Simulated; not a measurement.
Computed with DFT PBE, scalar-relativistic, plane waves, PAW. Settings: cutoff 420 eV, Γ-centred meshes spaced at most about 0.3 Å⁻¹, and about 0.25 Å⁻¹ or finer for metals (2π included), Gaussian smearing. No spin polarisation.

These are static total energies at zero pressure.

Two forms of Zn₄S₃O were relaxed alike.

A. Space group I-42m (No. 121), tetragonal, a = 5.245 Å, c = 10.399 Å. Zn is surrounded by 1 O at 2.04 Å and 3 S at 2.34–2.37 Å; around S on a site of symmetry -4 lie 4 Zn at 2.34 Å; around S on a site of symmetry -42m lie 4 Zn at 2.37 Å; O has 4 Zn at 2.04 Å.

B. Space group I4/mmm (No. 139), tetragonal, a = 4.901 Å, c = 10.064 Å. Around Zn on a site of symmetry mmm lie 2 O at 2.45 Å and 4 S at 2.45–2.52 Å; Zn on a site of symmetry 4mm has 1 O at 2.05 Å, 4 S at 2.50 Å and 1 S at 2.99 Å; S on a site of symmetry -4m2 is surrounded by 6 Zn at 2.50–2.52 Å; S on a site of symmetry 4/mmm is surrounded by 4 Zn at 2.45 Å; O has 2 Zn at 2.05 Å and 4 Zn at 2.45 Å.

Question: Which form is favoured at zero pressure, and by what margin per atom?

Answer: A is lower, by 298 meV/atom. A has S and O ordered on zinc blende sites, space group I-42m (No. 121), 17.9 Å³/atom and a gap of 1.34 eV on its mesh; B has S and O ordered on rock salt sites, space group I4/mmm (No. 139), 15.1 Å³/atom and no gap. Counting O or S atoms around Zn (for each partner element, those within 1.25 times its shortest distance or 1.15 times the sum of covalent radii, where it is the nearest in units of that sum or under 1.3; a plus sign parts groups by distance over the sum of covalent radii; a slash parts the counts of unlike sites), A has Zn 4 and B has Zn 4/5+1. The lower one is the more open, so pressure narrows the difference. Both come from invented guesses. Shaken at random and relaxed again, A came back.

Kohn–Sham gaps at this level usually fall short of measured ones. The zero gap of I4/mmm may come from the functional, which often closes small gaps. Cells without such a test can be saddle points.
